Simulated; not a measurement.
RuAs2 in the CdI2-type structure

The computed numbers are results of PBEsol, scalar-relativistic (no spin polarisation) in a plane-wave PAW code at 420 eV, 12×12×6 k-mesh, Gaussian smearing of 0.05 eV. The datasets are the program's generated set soft_2.

Space group P-3m1 (No. 164). a = 3.212 Å, b = 3.212 Å, c = 5.470 Å, α = 90.00°, β = 90.00°, γ = 120.00°
| atom | site | symmetry | x | y | z |
| --- | --- | --- | --- | --- | --- |
| Ru | 1a | -3m. | 0.0000 | 0.0000 | 0.0000 |
| As | 2d | 3m. | 0.3333 | 0.6667 | 0.3054 |

This is a trial structure; measured cells of the compound in the Crystallography Open Database are in space group Pnnm.

The cell above was scaled in volume, and shape and atoms were relaxed at each volume within its symmetry. Energies are counted from the cell above.

Cell and atoms are those of this level's equilibrium.

```csv
V (Å³/atom),ΔE (meV/atom),P from the stress (GPa)
15.643,10.08,5.33
15.969,2.38,2.40
16.295,0.00,0.02
16.621,2.26,-2.19
16.947,8.71,-4.06
```

Q: Do the energies and the pressures agree? Compare −ΔE/ΔV between neighbouring points (1 meV/Å³ = 0.1602 GPa) with the mean of their pressures.

A: 
```csv
interval (Å³/atom),−ΔE/ΔV (GPa),mean P (GPa)
15.64 to 15.97,3.8,3.9
15.97 to 16.29,1.2,1.2
16.29 to 16.62,-1.1,-1.1
16.62 to 16.95,-3.2,-3.1
```
They differ by 0.07 GPa at most.

Q: What do the two routes give for V0, B0 and B0′?

A: A third-order Birch–Murnaghan fit of the energies: V0 = 16.29 Å³/atom, B0 = 115 GPa, B0′ = 5.1. A polynomial of P in ln V, with B = −dP/d ln V at P = 0: V0 = 16.29 Å³/atom, B0 = 114 GPa, B0′ = 6.1. B0′ isn't converged to its last digit.

B0·V0 = 115.2 GPa × 16.29 Å³ = 11.71 eV/atom sets the scale: near the minimum ΔE ≈ ½ B0 V0 x², with x = V/V0 − 1, and a pressure of 1.2 GPa squeezes the volume by about 1 %. At the ends of the curve: x = −4.0 % predicts 9.3 meV/atom and the run gives 10.1; x = +4.0 % predicts 9.5 meV/atom and the run gives 8.7. Compression costs more and expansion less than the parabola says, since the crystal stiffens as it shrinks; B0′ measures that. The run is a metal.

Wall time of the runs with 3 atoms in the input, where recorded: PBEsol fixed-volume relaxation (4 runs), 8.9 to 9.3 s each; PBEsol single point, 9.5 s. They ran on 4 threads (processor not recorded). Launch command: `dft run input.yaml --threads 4 --pin off --max-ram 4096MiB --backend cpu --events-out ev --progress --plain --runs-dir out`. The times give a sense of scale, and aren't a controlled comparison. The program was a development build.
